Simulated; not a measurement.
Input and command of a calculation (plane waves; scalar-relativistic PAW potentials unless the input names others):

```yaml
crystal:
  lattice:
    - [-1.4099804906, 1.4099804906, 5.1372648106]
    - [1.4099804906, -1.4099804906, 5.1372648106]
    - [1.4099804906, 1.4099804906, -5.1372648106]
  atoms:
    - { symbol: Nb, position: [0.6278711397, 0.6278711397, 0.0] }
    - { symbol: Nb, position: [0.3721288603, 0.3721288603, 0.0] }
    - { symbol: C, position: [0.0, 0.0, 0.0] }
basis:
  ecutwfc: 420
kpoints:
  mp_grid: { grid: [22, 22, 22] }
hamiltonian:
  xc: pbe
scf:
  occupations: { method: gaussian, width: 0.1 }
  max_iter: 80
output:
  forces: true
  eigenvalues: true
  stress: true
total_charge: 4
```

```bash
dft run input.yaml --threads 1 --pin off --max-ram 2560MiB --backend cpu --events-out ev --progress --plain --runs-dir out
```

Abridged log:
```
Basis set: ecut = 420 eV, 813 PW (Γ), FFT grids on a1+a3, a2+a3, a3, exchange–correlation on 40×40×80 points (8 copies of the dense FFT grid, shifted against one another)
Bands: 17, of which v1, the nominal top of the filled ones, is band 13 counted from 1 (12 counted from 0)
Symmetry: 16 space group operations
k-points: 834 of 10648
SCF iter   1: F=—  HF=-9434.157385 eV  |F-HF|=—  |Δ(HF+E_count)|=         —  Δρ=2.34e-1  dr2=2.81e1  ethr=1.77e-3  ⟨swp⟩=5.1  Hψ=65077  notcnv=0
SCF iter   2: F=—  HF=-9426.513281 eV  |F-HF|=—  |Δ(HF+E_count)|=    7.64e0  Δρ=1.07e-1  dr2=9.12e0  ethr=1.77e-3  ⟨swp⟩=3.0  Hψ=38971  notcnv=0
SCF iter   3: F=—  HF=-9423.852508 eV  |F-HF|=—  |Δ(HF+E_count)|=    2.66e0  Δρ=2.65e-2  dr2=7.03e-1  ethr=1.77e-3  ⟨swp⟩=3.4  Hψ=38629  notcnv=0  defer=7
SCF iter   4: F=—  HF=-9423.746570 eV  |F-HF|=—  |Δ(HF+E_count)|=   1.06e-1  Δρ=7.50e-3  dr2=1.34e-2  ethr=1.77e-3  ⟨swp⟩=3.6  Hψ=29310  notcnv=0  defer=6
SCF iter   5: F=—  HF=-9423.747419 eV  |F-HF|=—  |Δ(HF+E_count)|=   8.49e-4  Δρ=1.53e-3  dr2=2.58e-3  ethr=5.14e-5  ⟨swp⟩=2.2  Hψ=19791  notcnv=0  defer=6
SCF iter   6: F=—  HF=-9423.747278 eV  |F-HF|=—  |Δ(HF+E_count)|=   1.41e-4  Δρ=3.09e-4  dr2=2.88e-5  ethr=9.91e-6  ⟨swp⟩=2.0  Hψ=16803  notcnv=0  defer=6
SCF iter   7: F=—  HF=-9423.747289 eV  |F-HF|=—  |Δ(HF+E_count)|=   1.08e-5  Δρ=8.20e-5  dr2=5.42e-6  ethr=1.11e-7  ⟨swp⟩=2.9  Hψ=25436  notcnv=0  defer=6
SCF iter   8: F=—  HF=-9423.747289 eV  |F-HF|=—  |Δ(HF+E_count)|=   1.02e-7  Δρ=1.73e-5  dr2=1.17e-7  ethr=2.09e-8  ⟨swp⟩=2.0  Hψ=16288  notcnv=0  defer=6
SCF iter   9: F=-9423.747289 eV  HF=-9423.747289 eV  |F-HF|=2.13e-10  |Δ(HF+E_count)|=   2.00e-8  Δρ=3.50e-6  dr2=4.00e-9  ethr=3.85e-10  ⟨swp⟩=5.4  Hψ=58829  notcnv=0
the search or the solves at the SCF's close seem to have found levels that the self-consistency loop had missed (the run counts 2). By its estimate they hold under 1e-12 electrons; where the run keeps them, the occupations were computed again with them
SCF 1 converged in 9 iterations: F = -9423.747289 eV  dr2 = 4.00e-9
SCF converged after 9 iterations
Free energy (F): -9423.747289 eV
Harris-Foulkes:  -9423.747289 eV  (|F-HF|=2.13e-10)
Internal energy: -9423.727265 eV  (E = F + TS)
E sigma→0 (E₀):  -9423.737277 eV
Entropy (-TS):   -0.020024 eV (-6.675 meV/atom)
Fermi energy:    16.922537 eV
--- Forces (eV/Å), atoms counted from 1 ---
  atom   1  Nb     0.00000000     0.00000000     0.11588843
  atom   2  Nb     0.00000000     0.00000000    -0.11588843
  atom   3  C      0.00000000     0.00000000     0.00000000
--- Stress (GPa, compression-positive) ---
       91.828542       0.000000       0.000000
        0.000000      91.828542       0.000000
        0.000000       0.000000      99.941376
  P = ⅓ Tr σ = 94.5328 GPa (945.328 kbar)
```

Task: Find the fault.

Result: The fault is a net charge on a solid that should be neutral, 4 electrons a cell too few, offset by a uniform background, so that energy and pressure hang on that convention (total_charge: not typed → 4, the first being the value of the sound run). Setting it back cures it. The run converged all the same, with a total energy on another zero, pressure 94.53 GPa (with the neutralising background of the charged cell), largest force 0.116 eV/Å, no gap on the mesh, so convergence alone doesn't show that an input is right. A reference run on usual settings, whose relaxation ended at this geometry, converged, and the end of its own relaxation has pressure 0.00 GPa, largest force 0.001 eV/Å, no gap on the mesh.

Time: 62 s on 1 thread of Intel(R) Xeon(R) Processor @ 2.70GHz, with other jobs on the host, peak memory 0.73 GiB.